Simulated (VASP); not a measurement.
VASP 6.6.1, PBE single-point calculation, GaAs (strained wurtzite)

INCAR

```
NBANDS = 26
IBRION = -1
LCHARG = .TRUE.
PREC = Accurate
LREAL = .FALSE.
GGA = PE
NELM = 120
LELF = .TRUE.
ENCUT = 520
ISMEAR = -1
NSW = 0
SIGMA = 0.02
LASPH = .TRUE.
LWAVE = .FALSE.
ISIF = 2
EDIFF = 1E-7
```

KPOINTS

```
KPOINTS created by Atomic Simulation Environment
0
Gamma
12 12 4
0 0 0
```

KPOINTS_OPT

```
special points
6
Reciprocal
0.0000000000 0.0000000000 0.0000000000 1
0.5000000000 0.0000000000 0.0000000000 1
0.3333333333 0.3333333333 0.0000000000 1
0.0000000000 0.0000000000 0.5000000000 1
0.5000000000 0.0000000000 0.5000000000 1
0.3333333333 0.3333333333 0.5000000000 1
```

POSCAR

```
Ga As
 1.0000000000000000
     3.9943924269117916    0.0000000000288675    0.0000000000000000
    -1.9971962134808958    3.4592453143753543    0.0000000000000000
     0.0000000000000000    0.0000000000000000    6.7491805288000002
 Ga  As
   2   2
Cartesian
 -0.0000000000166665  2.3061635429265248  0.0121132247951990
  1.9971962134475618  1.1530817714776964  3.3867034891951984
 -0.0000000000166665  2.3061635429265248  2.5188294735048005
  1.9971962134475618  1.1530817714776964  5.8934197379048010
```

VASP ran with the recommended PBE PAW datasets (36 valence electrons in the cell).

Command

```
mpirun -np 1 vasp_std
```

OSZICAR

```
N       E                     dE             d eps       ncg     rms          rms(c)
DAV:   1     0.246990897587E+03    0.24699E+03   -0.17082E+04  2984   0.195E+03
DAV:   2     0.131812742132E+02   -0.23381E+03   -0.22538E+03  3198   0.435E+02
DAV:   3    -0.158709759634E+02   -0.29052E+02   -0.28611E+02  3710   0.123E+02
DAV:   4    -0.167828044370E+02   -0.91183E+00   -0.90904E+00  3456   0.225E+01
DAV:   5    -0.168013850853E+02   -0.18581E-01   -0.18564E-01  3684   0.309E+00    0.398E+00
DAV:   6    -0.165173661643E+02    0.28402E+00   -0.48272E-01  4172   0.950E+00    0.228E+00
DAV:   7    -0.164823097422E+02    0.35056E-01   -0.23294E-01  3448   0.255E+00    0.772E-01
DAV:   8    -0.164839905553E+02   -0.16808E-02   -0.38653E-02  3450   0.236E+00    0.154E-01
DAV:   9    -0.164843981497E+02   -0.40759E-03   -0.53693E-03  3582   0.116E+00    0.667E-02
DAV:  10    -0.164844941160E+02   -0.95966E-04   -0.64302E-04  3488   0.221E-01    0.347E-02
DAV:  11    -0.164846578412E+02   -0.16373E-03   -0.28254E-04  3660   0.950E-02    0.875E-03
DAV:  12    -0.164846577073E+02    0.13388E-06   -0.15693E-05  3520   0.321E-02    0.652E-03
DAV:  13    -0.164846580725E+02   -0.36523E-06   -0.38734E-06  3310   0.846E-03    0.229E-03
DAV:  14    -0.164846582312E+02   -0.15871E-06   -0.38743E-07  3014   0.421E-03    0.780E-04
DAV:  15    -0.164846583978E+02   -0.16657E-06   -0.56115E-08  2172   0.172E-03    0.381E-04
DAV:  16    -0.164846584101E+02   -0.12296E-07   -0.19393E-08  1664   0.220E-03
   1 F= -.16484658E+02 E0= -.16484654E+02  d E =-.840714E-05
       N       E                     dE             ncg
DAV:   1     0.351220922715E+04   -0.47465E+04      314
DAV:   2     0.213755286706E+04   -0.13747E+04      344
DAV:   3     0.196247913140E+04   -0.17507E+03      372
DAV:   4     0.195660517774E+04   -0.58740E+01      372
DAV:   5     0.195648463422E+04   -0.12054E+00      348
DAV:   6     0.195647839501E+04   -0.62392E-02      466
DAV:   7     0.195647834613E+04   -0.48888E-04      366
DAV:   8     0.195647834346E+04   -0.26656E-05      456
DAV:   9     0.195647834335E+04   -0.11174E-06      284
DAV:  10     0.195647834334E+04   -0.97994E-08      240
```

From OUTCAR

```
k-points           NKPTS =     57   k-points in BZ     NKDIM =     57   number of bands    NBANDS=     26

   NELECT =      36.0000    total number of electrons

   dimension x,y,z NGX =    30 NGY =   30 NGZ =   50
   dimension x,y,z NGXF=    60 NGYF=   60 NGZF=  100

  energy-cutoff  :      520.00
  volume of cell :       93.26
      direct lattice vectors                 reciprocal lattice vectors
     3.994392427  0.000000000  0.000000000     0.250350965  0.144540197  0.000000000
    -1.997196213  3.459245314  0.000000000    -0.000000000  0.289080394  0.000000000
     0.000000000  0.000000000  6.749180529     0.000000000  0.000000000  0.148166136

 k-points in reciprocal lattice and weights: KPOINTS created by Atomic Simulation Env
   0.00000000  0.00000000  0.00000000       0.002
   0.08333333 -0.00000000  0.00000000       0.010
   0.16666667  0.00000000  0.00000000       0.010
   0.25000000 -0.00000000  0.00000000       0.010
   0.33333333 -0.00000000  0.00000000       0.010
   0.41666667 -0.00000000  0.00000000       0.010
   0.50000000 -0.00000000  0.00000000       0.005
   0.08333333  0.08333333  0.00000000       0.010
   ...

 E-fermi :   3.8882

 k-point     1 :       0.0000    0.0000    0.0000
  band No.  band energies     occupation
      1     -11.1818      2.00000
      2     -11.1190      2.00000
      3     -11.1174      2.00000
      4     -11.1174      2.00000
      5     -11.1065      2.00000
      6     -11.1065      2.00000
      7     -11.0531      2.00000
      8     -11.0531      2.00000
      9     -11.0433      2.00000
     10     -11.0433      2.00000
     11      -8.8702      2.00000
     12      -7.3133      2.00000
     13      -2.8663      2.00000
     14       2.6513      2.00000
     15       2.6513      2.00000
     16       3.4277      2.00000
     17       3.7822      1.99009
     18       3.7822      1.99009
     19       3.9799      0.02019
     20       4.6335      0.00000
     21       7.3232      0.00000
     22       7.3232      0.00000
     23       7.4182      0.00000
     24       9.1037      0.00000
     25       9.1037      0.00000
     26      11.0070      0.00000

 k-point     2 :       0.0833   -0.0000    0.0000
  band No.  band energies     occupation
      1     -11.1844      2.00000
      2     -11.1231      2.00000
      3     -11.1174      2.00000
      4     -11.1159      2.00000
      5     -11.1046      2.00000
      6     -11.1043      2.00000
      7     -11.0538      2.00000
      8     -11.0530      2.00000
      9     -11.0443      2.00000
     10     -11.0429      2.00000
     11      -8.7986      2.00000
     12      -7.2561      2.00000
     13      -2.8307      2.00000
     14       1.9648      2.00000
     15       2.5044      2.00000
     16       2.6624      2.00000
     17       3.3828      2.00000
     18       3.6810      1.99994
     19       4.8262      0.00000
     20       5.2609      0.00000
     21       7.1831      0.00000
     22       7.4907      0.00000
     23       7.6436      0.00000
     24       9.0424      0.00000
     25       9.3811      0.00000
     26      11.0929      0.00000

 k-point     3 :       0.1667    0.0000    0.0000
  band No.  band energies     occupation
      1     -11.1915      2.00000
      2     -11.1381      2.00000
      3     -11.1135      2.00000
      4     -11.1120      2.00000
      5     -11.0995      2.00000
      6     -11.0985      2.00000
      7     -11.0558      2.00000
      8     -11.0524      2.00000
      9     -11.0470      2.00000
     10     -11.0418      2.00000
     11      -8.5891      2.00000
     12      -7.0931      2.00000
     13      -2.7477      2.00000
     14       0.8789      2.00000
     15       1.4212      2.00000
     16       2.1631      2.00000
     17       3.1299      2.00000
     18       3.4171      2.00000
     19       5.3825      0.00000
     20       5.8144      0.00000
     21       7.4392      0.00000
     22       7.8721      0.00000
     23       7.8781      0.00000
     24       9.3844      0.00000
     25      10.1152      0.00000
     26      10.2230      0.00000

 k-point     4 :       0.2500   -0.0000    0.0000
  band No.  band energies     occupation
      1     -11.2006      2.00000
      2     -11.1574      2.00000
      3     -11.1085      2.00000
      4     -11.1074      2.00000
      5     -11.0929      2.00000
      6     -11.0909      2.00000
      7     -11.0584      2.00000
      8     -11.0505      2.00000
      9     -11.0504      2.00000
     10     -11.0402      2.00000
     11      -8.2586      2.00000
     12      -6.8555      2.00000
     13      -2.7041      2.00000
     14      -0.0276      2.00000
     15       0.2506      2.00000
     16       1.7850      2.00000
     17       2.6979      2.00000
     18       3.0947      2.00000
     19       5.5184      0.00000
     20       5.8521      0.00000
     21       7.7342      0.00000
     22       8.0951      0.00000
     23       8.2080      0.00000
     24      10.0380      0.00000
     25      10.5274      0.00000
     26      11.0532      0.00000

 k-point     5 :       0.3333   -0.0000    0.0000
  band No.  band energies     occupation
      1     -11.2091      2.00000
      2     -11.1760      2.00000
      3     -11.1040      2.00000
      4     -11.1038      2.00000
      5     -11.0867      2.00000
      6     -11.0836      2.00000
      7     -11.0611      2.00000
      8     -11.0534      2.00000
      9     -11.0475      2.00000
     10     -11.0382      2.00000
     11      -7.8423      2.00000
     12      -6.6144      2.00000
     13      -2.8199      2.00000
     14      -0.8984      2.00000
     15      -0.3592      2.00000
     16       1.4687      2.00000
     17       2.1503      2.00000
     18       2.8106      2.00000
     19       5.3747      0.00000
     20       5.9087      0.00000
     21       7.5822      0.00000
     22       8.2568      0.00000
     23       8.3235      0.00000
     24      10.5060      0.00000
     25      11.0166      0.00000
     26      11.5810      0.00000

 k-point     6 :       0.4167   -0.0000    0.0000
  band No.  band energies     occupation
      1     -11.2147      2.00000
      2     -11.1894      2.00000
      3     -11.1018      2.00000
      4     -11.1010      2.00000
      5     -11.0826      2.00000
      6     -11.0784      2.00000
      7     -11.0633      2.00000
      8     -11.0552      2.00000
      9     -11.0445      2.00000
     10     -11.0365      2.00000
     11      -7.4202      2.00000
     12      -6.4860      2.00000
     13      -2.9941      2.00000
     14      -1.7147      2.00000
     15      -0.3468      2.00000
     16       1.2639      2.00000
     17       1.6324      2.00000
     18       2.6221      2.00000
     19       5.2481      0.00000
     20       5.8948      0.00000
     21       7.4429      0.00000
     22       8.3174      0.00000
     23       8.5742      0.00000
     24       9.9111      0.00000
     25      11.2975      0.00000
     26      12.6301      0.00000

 k-point     7 :       0.5000   -0.0000    0.0000
  band No.  band energies     occupation
      1     -11.2165      2.00000
      2     -11.1944      2.00000
      3     -11.1013      2.00000
      4     -11.1000      2.00000
      5     -11.0812      2.00000
      6     -11.0765      2.00000
      7     -11.0641      2.00000
      8     -11.0557      2.00000
      9     -11.0432      2.00000
     10     -11.0358      2.00000
     11      -7.2024      2.00000
     12      -6.4887      2.00000
     13      -3.0319      2.00000
     14      -2.0707      2.00000
     15      -0.2517      2.00000
     16       1.1934      2.00000
     17       1.3923      2.00000
     18       2.5566      2.00000
     19       5.2005      0.00000
     20       5.8773      0.00000
     21       7.3868      0.00000
     22       8.3032      0.00000
     23       9.0106      0.00000
     24       9.3514      0.00000
     25      11.4266      0.00000
     26      12.4570      0.00000

 k-point     8 :       0.0833    0.0833    0.0000
  band No.  band energies     occupation
      1     -11.1892      2.00000
      2     -11.1333      2.00000
      3     -11.1147      2.00000
      4     -11.1132      2.00000
      5     -11.1010      2.00000
      6     -11.1005      2.00000
      7     -11.0549      2.00000
      8     -11.0530      2.00000
      9     -11.0459      2.00000
     10     -11.0424      2.00000
     11      -8.6580      2.00000
     12      -7.1458      2.00000
     13      -2.7708      2.00000
     14       1.2096      2.00000
     15       1.7198      2.00000
     16       2.2384      2.00000
     17       3.2271      2.00000
     18       3.4304      2.00000
     19       5.3357      0.00000
     20       5.8946      0.00000
     21       7.0291      0.00000
     22       7.8442      0.00000
     23       7.9924      0.00000
     24       8.9589      0.00000
     25       9.9837      0.00000
     26      10.5724      0.00000

 ...

  Total        1.2910876      1.2910876     -0.4644455      0.0000000     -0.0000000      0.0000000
  in kB       22.1811032     22.1811032     -7.9792517      0.0000000     -0.0000000      0.0000000
  external PRESSURE =      12.1276516 kB  Pullay stress =       0.0000000 kB

 POSITION                                       TOTAL-FORCE (eV/Angst)
 -----------------------------------------------------------------------------------
     -0.00000      2.30616      0.01211         0.000000      0.000000      0.028326
      1.99720      1.15308      3.38670        -0.000000     -0.000000      0.028326
     -0.00000      2.30616      2.51883         0.000000      0.000000     -0.028326
      1.99720      1.15308      5.89342         0.000000     -0.000000     -0.028326
 -----------------------------------------------------------------------------------
    total drift:                                0.000000      0.000000     -0.002699

  FREE ENERGIE OF THE ION-ELECTRON SYSTEM (eV)
  ---------------------------------------------------
  free  energy   TOTEN  =       -16.4846584101 eV

  energy  without entropy=      -16.4846500030  energy(sigma->0) =      -16.48465421
```

* gap between bands v and c: 0.20 eV
* least direct gap: 0.20 eV
* pressure: 1.2 GPa
* largest force: 0.03 eV/Å

Band v is the last that the valence electrons fill when counted band by band, and c is the next.

The run took about 2.8 min on one core of a shared host (Intel Xeon Platinum 8488C) and held 0.33 GiB at most.
